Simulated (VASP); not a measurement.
# The (1 0 0) face of HfPt3 in VASP

How does the (1 0 0) face of HfPt3 behave as a surface? The start is a computed cell from the Materials Project.

Calculated with VASP 6.6.1; PBE; plane waves and PAW (Hf, Pt).

## Step 1: The starting structure

The cell holds 10 atoms: 3 Hf and 7 Pt. Its edges and angles: a = 4.002 Å, b = 4.002 Å, c = 23.005 Å, α = 90.0°, β = 90.0°, γ = 90.0°. It derives from HfPt3. The (1 0 0) slab of HfPt3, cut from the database cell. Vacuum lies along c.

## Step 2: Surface relaxation

The free atoms relax, while those held by selective dynamics keep their cut positions.

INCAR

```
SYSTEM = Hf3Pt7
PREC = Normal
ENCUT = 300
EDIFF = 1E-05
NELM = 120
ISMEAR = 1
SIGMA = 0.1
LREAL = .FALSE.
ALGO = Fast
GGA = PE
NBANDS = 51
LORBIT = 11
LWAVE = .FALSE.
LCHARG = .FALSE.
KPAR = 2
IBRION = 2
NSW = 40
ISIF = 2
EDIFFG = -0.03
POTIM = 0.4
MAXMIX = 40
IDIPOL = 3
LDIPOL = .TRUE.
DIPOL = 0.5 0.5 0.5
```

POSCAR

```
Hf3Pt7
1.0
    4.0024500600      0.0000000000      0.0000000000
    0.0000000000      4.0024500600      0.0000000000
    0.0000000000      0.0000000000     23.0049001200
Hf Pt
3 7
Selective dynamics
Direct
    0.0000000000      0.0000000000      0.3260175000  F F F
    0.0000000000      0.0000000000      0.5000000000  T T T
    0.0000000000      0.0000000000      0.6739825000  T T T
    0.5000000000      0.5000000000      0.3260175000  F F F
    0.5000000000      0.0000000000      0.4130087500  F F F
    0.0000000000      0.5000000000      0.4130087500  F F F
    0.5000000000      0.5000000000      0.5000000000  T T T
    0.5000000000      0.0000000000      0.5869912500  T T T
    0.0000000000      0.5000000000      0.5869912500  T T T
    0.5000000000      0.5000000000      0.6739825000  T T T
```

KPOINTS

```
Automatic mesh
0
Gamma
5 5 1
0 0 0
```

Potentials, in the order of the species: Hf and Pt (PBE family, release 64).

Command:

```
mpirun -np 2 vasp_std
```

The program printed:

```text
[banner, memory and clock lines left out]
running    2 mpi-ranks, on    1 nodes
 distrk:  each k-point on    1 cores,    2 groups
 distr:  one band on    1 cores,    1 groups

 POSCAR found type information on POSCAR HfPt
 POSCAR found :  2 types and      10 ions
 LDA part: xc-table for (Slater+PW92), standard interpolation
 POSCAR, INCAR and KPOINTS ok, starting setup
 FFT: planning ... GRIDC
 FFT: planning ... GRID_SOFT
 FFT: planning ... GRID
 WAVECAR not read
 entering main loop
       N       E                     dE             d eps       ncg     rms          rms(c)
DAV:   1     0.394761561072E+03    0.39476E+03   -0.26288E+04   612   0.878E+02
DAV:   2    -0.502957713828E+02   -0.44506E+03   -0.41447E+03   768   0.218E+02
DAV:   3    -0.826484645728E+02   -0.32353E+02   -0.31117E+02   759   0.575E+01
DAV:   4    -0.843157740116E+02   -0.16673E+01   -0.16501E+01   917   0.119E+01
DAV:   5    -0.843463581640E+02   -0.30584E-01   -0.30500E-01   861   0.165E+00    0.308E+01
RMM:   6    -0.808147469174E+02    0.35316E+01   -0.52380E+00   618   0.101E+01    0.157E+01
RMM:   7    -0.800643164150E+02    0.75043E+00   -0.61793E+00   638   0.786E+00    0.336E+00
RMM:   8    -0.798164591197E+02    0.24786E+00   -0.13751E+00   622   0.398E+00    0.259E+00
RMM:   9    -0.798251649037E+02   -0.87058E-02   -0.32453E-01   684   0.158E+00    0.187E+00
RMM:  10    -0.798471925312E+02   -0.22028E-01   -0.14918E-01   649   0.997E-01    0.153E+00
RMM:  11    -0.797852386999E+02    0.61954E-01   -0.84085E-02   620   0.994E-01    0.354E-01
RMM:  12    -0.797847570406E+02    0.48166E-03   -0.14091E-02   665   0.374E-01    0.173E-01
RMM:  13    -0.797848045353E+02   -0.47495E-04   -0.45817E-03   770   0.170E-01    0.111E-01
RMM:  14    -0.797848208491E+02   -0.16314E-04   -0.10085E-03   723   0.867E-02    0.576E-02
RMM:  15    -0.797847775964E+02    0.43253E-04   -0.37318E-04   674   0.537E-02    0.222E-02
RMM:  16    -0.797847728204E+02    0.47761E-05   -0.11565E-04   579   0.259E-02    0.143E-02
RMM:  17    -0.797847959908E+02   -0.23170E-04   -0.57200E-05   450   0.172E-02    0.122E-02
RMM:  18    -0.797848442413E+02   -0.48250E-04   -0.46736E-05   434   0.165E-02    0.982E-03
RMM:  19    -0.797848604986E+02   -0.16257E-04   -0.71345E-06   368   0.807E-03    0.536E-03
RMM:  20    -0.797849487144E+02   -0.88216E-04   -0.19248E-05   392   0.106E-02    0.462E-03
RMM:  21    -0.797849748985E+02   -0.26184E-04   -0.72556E-06   355   0.669E-03    0.280E-03
RMM:  22    -0.797850006265E+02   -0.25728E-04   -0.19395E-06   279   0.456E-03    0.138E-03
RMM:  23    -0.797850487095E+02   -0.48083E-04   -0.29898E-06   358   0.656E-03    0.247E-03
RMM:  24    -0.797850591904E+02   -0.10481E-04   -0.64498E-07   177   0.314E-03    0.116E-03
RMM:  25    -0.797850651321E+02   -0.59417E-05   -0.42043E-07   161   0.316E-03
   1 F= -.79785065E+02 E0= -.79784923E+02  d E =-.797851E+02
 curvature:   0.00 expect dE= 0.000E+00 dE for cont linesearch  0.000E+00
 trial: gam= 0.00000 g(F)=  0.947E-02 g(S)=  0.000E+00 ort = 0.000E+00 (trialstep = 0.100E+01)
 search vector abs. value=  0.947E-02
 bond charge predicted
       N       E                     dE             d eps       ncg     rms          rms(c)
DAV:   1    -0.797908703062E+02   -0.58111E-02   -0.17337E+00   720   0.461E+00    0.234E-01
RMM:   2    -0.797923423568E+02   -0.14721E-02   -0.17895E-02   619   0.662E-01    0.132E-01
RMM:   3    -0.797922981548E+02    0.44202E-04   -0.35516E-03   689   0.246E-01    0.780E-02
RMM:   4    -0.797924741211E+02   -0.17597E-03   -0.85033E-04   633   0.109E-01    0.450E-02
RMM:   5    -0.797922858156E+02    0.18831E-03   -0.51588E-04   633   0.726E-02    0.179E-02
RMM:   6    -0.797924809503E+02   -0.19513E-03   -0.17713E-04   632   0.368E-02    0.580E-03
RMM:   7    -0.797924929944E+02   -0.12044E-04   -0.44782E-05   406   0.165E-02    0.416E-03
RMM:   8    -0.797924951543E+02   -0.21599E-05   -0.11085E-05   371   0.102E-02
   2 F= -.79792495E+02 E0= -.79792351E+02  d E =-.743002E-02
[...]
3 F= -.79795801E+02 E0= -.79795639E+02  d E =-.107356E-01
[...]
4 F= -.79795853E+02 E0= -.79795689E+02  d E =-.107880E-01
[...]
5 F= -.79798015E+02 E0= -.79797808E+02  d E =-.216199E-02
[...]
6 F= -.79799576E+02 E0= -.79799282E+02  d E =-.372248E-02
[...]
7 F= -.79801444E+02 E0= -.79801180E+02  d E =-.186862E-02
[...]
8 F= -.79803949E+02 E0= -.79803766E+02  d E =-.437302E-02
 curvature:  -5.83 expect dE=-0.185E-02 dE for cont linesearch -0.174E-05
 trial: gam= 0.31108 g(F)=  0.318E-03 g(S)=  0.000E+00 ort = 0.249E-04 (trialstep = 0.271E+01)
 search vector abs. value=  0.535E-03
 bond charge predicted
       N       E                     dE             d eps       ncg     rms          rms(c)
DAV:   1    -0.798037372717E+02    0.21053E-03   -0.81590E-01   618   0.313E+00    0.154E-01
RMM:   2    -0.798045826095E+02   -0.84534E-03   -0.84579E-03   619   0.458E-01    0.139E-01
RMM:   3    -0.798043227479E+02    0.25986E-03   -0.20242E-03   619   0.183E-01    0.797E-02
RMM:   4    -0.798044005796E+02   -0.77832E-04   -0.13259E-03   618   0.131E-01    0.884E-02
RMM:   5    -0.798044171420E+02   -0.16562E-04   -0.34504E-04   617   0.690E-02    0.772E-02
RMM:   6    -0.798044126230E+02    0.45189E-05   -0.13693E-04   603   0.379E-02    0.709E-02
RMM:   7    -0.798043803999E+02    0.32223E-04   -0.32743E-05   412   0.187E-02    0.661E-02
RMM:   8    -0.798043389223E+02    0.41478E-04   -0.17703E-04   629   0.424E-02    0.569E-02
RMM:   9    -0.798043329617E+02    0.59606E-05   -0.41551E-05   438   0.208E-02
   9 F= -.79804333E+02 E0= -.79804175E+02  d E =-.384312E-03
 trial-energy change:   -0.000384  1 .order   -0.000460   -0.000884   -0.000036
 step:   2.9997(harm=  2.8303)  dis= 0.00827  next Energy=   -79.804335 (dE=-0.386E-03)
 reached required accuracy - stopping structural energy minimisation
```

Wall time 69 s (2 MPI ranks of AMD EPYC 9R14 (Zen 4), shared host); peak memory 0.37 GiB; 2.3 min of CPU time.

Lines that name or quote the potential files are left out of all logs, and their timing lines are given in words.

Parts of OUTCAR (step 2):

```text
ion  position               nearest neighbor table
   1  0.000  0.000  0.326-   5 2.83   6 2.83   6 2.83   5 2.83   4 2.83   4 2.83   4 2.83   4 2.83

  LATTYP: Found a simple tetragonal cell.
 ALAT       =     4.0024500600
 C/A-ratio  =     5.7477044748

 Subroutine GETGRP returns: Found 16 space group operations
 (whereof 16 operations were pure point group operations)

The static configuration has the point symmetry D_4h.

 Found      6 irreducible k-points:

   k-points           NKPTS =      6   k-points in BZ     NKDIM =      6   number of bands    NBANDS=     51

   dimension x,y,z NGX =    18 NGY =   18 NGZ =   98
   dimension x,y,z NGXF=    36 NGYF=   36 NGZF=  196

   ENCUT  =  300.0 eV  22.05 Ry    4.70 a.u.   5.65  5.65 32.49*2*pi/ulx,y,z

   NELECT =      82.0000    total number of electrons

 k-points in reciprocal lattice and weights: Automatic mesh
   0.00000000  0.00000000  0.00000000       0.040
   0.20000000  0.00000000  0.00000000       0.160
   0.40000000  0.00000000  0.00000000       0.160
   0.20000000  0.20000000  0.00000000       0.160
   0.40000000  0.20000000  0.00000000       0.320
   0.40000000  0.40000000  0.00000000       0.160

 dipolmoment           0.000000      0.000000     -0.012190 electrons x Angstroem

 average (electrostatic) potential at core
       1 -40.7010       2 -40.3723       3 -40.7038       4 -72.0110       5 -72.6446
       6 -72.6446       7 -72.6321       8 -72.6439       9 -72.6439      10 -72.0452

 E-fermi :   2.0141

 k-point     1 :       0.0000    0.0000    0.0000
  band No.  band energies     occupation
    ...
     36       1.2047      2.00000
     37       1.2047      2.00000
     38       1.7073      2.00013
     39       1.7085      2.00014
     40       1.7324      2.00050
     41       2.7744     -0.00000
     42       2.7744     -0.00000
     43       2.9405     -0.00000
     44       3.4144     -0.00000
     45       3.4660     -0.00000
    ...

 k-point     2 :       0.2000    0.0000    0.0000
  band No.  band energies     occupation
    ...
     36       0.6386      2.00000
     37       0.7782      2.00000
     38       0.8554      2.00000
     39       1.2243      2.00000
     40       1.3390      2.00000
     41       2.3613     -0.00001
     42       2.5549     -0.00000
     43       3.0045     -0.00000
     44       3.1495     -0.00000
     45       3.3987     -0.00000
    ...

 k-point     3 :       0.4000    0.0000    0.0000
  band No.  band energies     occupation
    ...
     38       0.3009      2.00000
     39       0.3516      2.00000
     40       1.0708      2.00000
     41       1.2905      2.00000
     42       1.3421      2.00000
     43       2.6800     -0.00000
     44       2.7690     -0.00000
     45       2.9704     -0.00000
     46       3.1202     -0.00000
     47       3.1273     -0.00000
    ...

  Total       -7.2567094     -7.2567094     -0.9231134      0.0000000     -0.0000000      0.0000000
  in kB      -31.5484568    -31.5484568     -4.0132244      0.0000000     -0.0000000      0.0000000
  external PRESSURE =     -22.3700460 kB  Pullay stress =       0.0000000 kB

  energy-cutoff  :      300.00
  volume of cell :      368.53
      direct lattice vectors                 reciprocal lattice vectors
     4.002450060  0.000000000  0.000000000     0.249846965  0.000000000  0.000000000
     0.000000000  4.002450060  0.000000000     0.000000000  0.249846965  0.000000000
     0.000000000  0.000000000 23.004900120     0.000000000  0.000000000  0.043469000

 POSITION                                       TOTAL-FORCE (eV/Angst)
 -----------------------------------------------------------------------------------
      0.00000      0.00000      7.50000         0.000000      0.000000     -0.153047
      4.00245      0.00000     11.53206         0.000000      0.000000      0.004626
      4.00245      4.00245     15.57675         0.000000      0.000000      0.003166
      2.00123      2.00123      7.50000         0.000000      0.000000      0.290217
      2.00123      0.00000      9.50123         0.000000      0.000000     -0.085577
      0.00000      2.00123      9.50123         0.000000     -0.000000     -0.085577
      2.00123      2.00123     11.52886         0.000000     -0.000000      0.027955
      2.00123      4.00245     13.56229        -0.000000      0.000000     -0.011622
      0.00000      2.00123     13.56229         0.000000      0.000000     -0.011622
      2.00123      2.00123     15.52762         0.000000     -0.000000      0.021480
 -----------------------------------------------------------------------------------
    total drift:                                0.000000      0.000000      0.024872

  FREE ENERGIE OF THE ION-ELECTRON SYSTEM (eV)
  ---------------------------------------------------
  free  energy   TOTEN  =       -79.8043329617 eV

  energy  without entropy=      -79.8038587740  energy(sigma->0) =      -79.80417490

 reached required accuracy - stopping structural energy minimisation

 vacuum level on the upper side and lower side of the slab         6.499         6.622

 total charge
# of ion       s       p       d       tot
------------------------------------------
    1        0.572   0.462   1.811   2.846
    2        0.580   0.618   1.981   3.179
    3        0.570   0.459   1.805   2.834
    4        0.748   0.446   8.075   9.269
    5        0.684   0.609   8.076   9.368
    6        0.684   0.609   8.076   9.368
    7        0.681   0.601   8.088   9.370
    8        0.684   0.612   8.076   9.372
    9        0.684   0.612   8.076   9.372
   10        0.749   0.465   8.072   9.285
--------------------------------------------------
tot          6.634   5.493  62.135  74.261

[... 3 further parts left out ...]
```

CONTCAR:

```
Hf3Pt7
   1.00000000000000
     4.0024500600000001    0.0000000000000000    0.0000000000000000
     0.0000000000000000    4.0024500600000001    0.0000000000000000
     0.0000000000000000    0.0000000000000000   23.0049001199999985
  Hf              Pt
     3     7
Selective dynamics
Direct
     0.0000000000000000    0.0000000000000000    0.3260174999999990   F   F   F
     1.0000000000000000    0.0000000000000000    0.5012872315059608   T   T   T
     1.0000000000000000    1.0000000000000000    0.6771056018521555   T   T   T
     0.5000000000000000    0.5000000000000000    0.3260174999999990   F   F   F
     0.5000000000000000    0.0000000000000000    0.4130087500000030   F   F   F
     0.0000000000000000    0.5000000000000000    0.4130087500000030   F   F   F
     0.5000000000000000    0.5000000000000000    0.5011479879387982   T   T   T
     0.5000000000000000    1.0000000000000000    0.5895390478176594   T   T   T
     0.0000000000000000    0.5000000000000000    0.5895390478176594   T   T   T
     0.5000000000000000    0.5000000000000000    0.6749702346819738   T   T   T
```

The data set Hf keeps the semicore shell frozen, which is cheaper and a little less accurate. The run keeps the 8 symmetry operations of its start, so it cannot find a distortion of lower symmetry.

Step by step:

| step | energy less that of the first step (eV) | largest force (eV/Å) |
| --- | --- | --- |
| 1 | 0.0000 | 0.2649 |
| 2 | -0.0074 | 0.1764 |
| 3 | -0.0107 | 0.1452 |
| 4 | -0.0108 | 0.1418 |
| 5 | -0.0130 | 0.1004 |
| 6 | -0.0145 | 0.1465 |
| 7 | -0.0164 | 0.1071 |
| 8 | -0.0189 | 0.0520 |
| 9 | -0.0193 | 0.0280 |

The atoms that moved most (Å):

| atom | dx | dy | dz | length |
| --- | --- | --- | --- | --- |
| Hf3 | 0.000 | 0.000 | 0.072 | 0.072 |
| Pt8 | 0.000 | 0.000 | 0.059 | 0.059 |
| Pt9 | 0.000 | 0.000 | 0.059 | 0.059 |
| Hf2 | 0.000 | 0.000 | 0.030 | 0.030 |
| Pt7 | 0.000 | 0.000 | 0.026 | 0.026 |
| Pt10 | 0.000 | 0.000 | 0.023 | 0.023 |

The relaxed structure:

```cif
data_structure
_symmetry_space_group_name_H-M 'P 1'
_symmetry_Int_Tables_number 1
_cell_length_a 4.0025
_cell_length_b 4.0025
_cell_length_c 23.0049
_cell_angle_alpha 90.000
_cell_angle_beta 90.000
_cell_angle_gamma 90.000
_cell_volume 368.53
loop_
_atom_site_label
_atom_site_type_symbol
_atom_site_fract_x
_atom_site_fract_y
_atom_site_fract_z
_atom_site_occupancy
Hf1 Hf 0.00000 0.00000 0.32602 1
Hf2 Hf 0.00000 0.00000 0.50129 1
Hf3 Hf 0.00000 0.00000 0.67711 1
Pt4 Pt 0.50000 0.50000 0.32602 1
Pt5 Pt 0.50000 0.00000 0.41301 1
Pt6 Pt 0.00000 0.50000 0.41301 1
Pt7 Pt 0.50000 0.50000 0.50115 1
Pt8 Pt 0.50000 0.00000 0.58954 1
Pt9 Pt 0.00000 0.50000 0.58954 1
Pt10 Pt 0.50000 0.50000 0.67497 1
```

This step gave:

- electronic cycles: 85
- electrons: 82
- free energy (TOTEN): -79.8043 eV
- energy at zero smearing: -79.8042 eV
- Fermi energy: 2.014 eV
- labelled metallic, from the levels on this mesh: yes
- dipole moment: 0, 0, -0.01219 e·Å

The run ended after 9 ionic steps, 0.019 eV below its first step, once the forces on the free atoms met EDIFFG = -0.03.

Only the dipole across the slab is computed (IDIPOL = 3); zeros along the plane are no results.

(Continued in part 2 of 4.)

[Lines on the potential files, build, host, timing and source positions are cut from VASP's logs without a mark.]

[Logs are printed without paths, hosts, clocks, repeated set-up lines and the standing remarks that a program may print on its own settings, such as how far it seeks lower states.]

[Hosts, paths, dates, database ids (printed as entryN), source tags and the programs' standing remarks are cut or masked in the printed files.]

[In band tables of VASP the shares of atoms and orbitals are scaled to a sum of 1 inside the atoms' spheres.]

[Runs that stopped without an error message from VASP are left out.]

[VASP counts the dipole in electrons times Å, so a positive number points the physical dipole along −c.]
